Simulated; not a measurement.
# Relaxing scandium (A15)

Method: DFT, PBEsol, plane waves (420 eV) with PAW, scalar-relativistic. The PAW files were generated under PBE, with cores re-solved for the functional.

k-point mesh 5×5×5, Fermi-Dirac smearing 0.1 eV, no spin polarisation. Cell and atoms relax.

Starting structure:

```yaml
crystal:
  lattice:
    - [5.8482009318, 0.0, 0.0]
    - [0.0, 5.8482009318, 0.0]
    - [0.0, 0.0, 5.8482009318]
  atoms:
    - { symbol: Sc, position: [0.0, 0.0, 0.0] }
    - { symbol: Sc, position: [0.5, 0.5, 0.5] }
    - { symbol: Sc, position: [0.25, 0.0, 0.5] }
    - { symbol: Sc, position: [0.75, 0.0, 0.5] }
    - { symbol: Sc, position: [0.5, 0.25, 0.0] }
    - { symbol: Sc, position: [0.5, 0.75, 0.0] }
    - { symbol: Sc, position: [0.0, 0.5, 0.25] }
    - { symbol: Sc, position: [0.0, 0.5, 0.75] }
hamiltonian:
  xc: pbesol
  pseudopotentials:
    kind: paw
    paw:
      Sc: "pseudopotentials/Sc.paw"
basis:
  ecutwfc: 420
  fft_grid_basis: typed
kpoints:
  mp_grid: { grid: [5, 5, 5], shift: [0, 0, 0] }
magnetization:
  spin_polarized: false
scf:
  occupations: { method: fermi_dirac, width: 0.1 }
relax:
  max_steps: 60
  f_tol: 0.01
  cell: {}
```

Problem. What cell does the relaxation end in?

Solution. Pm-3n with a = 5.813 Å; 24.55 Å³ per atom against 25.00 at the start (-1.8 %).

Problem. How much energy does the relaxation gain?

Solution. 1.3 meV per atom.

Run time: the PBEsol relaxation behind this (8 atoms in its input) took 14 s on 4 threads of Arm Neoverse N1, with a peak memory of 0.69 GiB. Command: `dft run input.yaml --threads 4 --pin off --max-ram 8192MiB --backend cpu --events-out ev --progress --plain --runs-dir out`. The host was shared with other jobs. The program was a development build.
